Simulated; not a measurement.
**Co, simple cubic: geometry optimisation**

Computed with DFT, LDA (PW92), plane waves (420 eV) with PAW, scalar-relativistic. The PAW files were generated under PBE, with cores re-solved for the functional.

k-point mesh 12×12×12, Fermi-Dirac smearing 0.05 eV, starting moments 1.70, -1.70 μB. Cell and atoms relax.

Starting structure:

```
Co
1.0
     0.00000    2.28685    2.28685
     2.28685    0.00000    2.28685
     2.28685    2.28685    0.00000
Co
2
Direct
  0.00000 0.00000 0.00000
  0.50000 0.50000 0.50000
```

Task: What cell does the relaxation end in?

Result: Pm-3m with a = 2.223 Å; 10.98 Å³ per atom against 11.96 at the start (-8.2 %).

Task: How much energy does the relaxation gain?

Result: 53.7 meV per atom.

Task: Which magnetic state does it end in?

Result: non-magnetic.

The run behind this (2 atoms in its input) took 15 s of wall time on 2 threads of Intel Xeon Platinum 8488C (Sapphire Rapids). The host was shared with other jobs. The program was a development build.
